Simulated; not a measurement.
Consider a crystal of Nb2AlB5 in space group R-3m (No. 166), with Al on 3a; Nb on 6c; B on 6c, 6c and 3b. This trial cell of Nb2AlB5 was written down by chemical analogy.

The calculation used DFT PBE, scalar-relativistic, plane waves, PAW. Cutoff 420 eV, Γ-centred mesh, Gaussian smearing, no spin polarisation.

The zero of energy is the elements' standard structures at the same level; no fitted shifts are applied.

Q: Give the relaxed lattice parameters and positions.

A:

Space group R-3m:H (No. 166). a = 3.083 Å, b = 3.083 Å, c = 28.637 Å, α = 90.00°, β = 90.00°, γ = 120.00°
```csv
atom,site,symmetry,x,y,z
Al,3a,-3m,0.0000,0.0000,0.0000
Nb,6c,3m,0.3333,0.6667,0.7869
B,6c,3m,0.0000,0.0000,0.7246
B,6c,3m,0.6667,0.3333,0.7229
B,3b,-3m,0.6667,0.3333,0.8333
```

Al is surrounded by 12 B at 2.40–2.43 Å; around Nb lie 3 B at 2.22 Å and 6 B at 2.52–2.55 Å; B on a site of symmetry 3m is surrounded by 3 B at 1.78 Å, 3 Al at 2.43 Å and 3 Nb at 2.52 Å; B on a second site of symmetry 3m is surrounded by 3 B at 1.78 Å, 3 Al at 2.40 Å and 3 Nb at 2.55 Å; 1 more site not described. Another local minimum with the same sites may exist.

Q: And its energy and gap?

A: The energy over the elements is −0.40 eV/atom. The gap on the 12×12×12 mesh of the 8-atom cell is 0 eV (a metal).

The last run used Gaussian smearing of 0.10 eV. A structure relaxed within its symmetry needn't be a true minimum. Another cell of the same search, in Cmcm, lies 85 meV/atom lower, so this cell isn't the stable form at this level.

Wall time of the runs, where recorded: PBE single point (8 atoms), 7.2 s; PBE cell relaxation (3 runs, 8 to 16 atoms), 12 s to 6.5 min each. They ran on one thread of Intel Xeon 6975P-C (Granite Rapids). Launch command: `dft run input.yaml --threads 1 --pin off --max-ram 2560MiB --backend cpu --events-out ev --progress --plain --runs-dir out`. Each time covers all that its run computed. The hosts were shared, so the times are rough. The program was a development build.
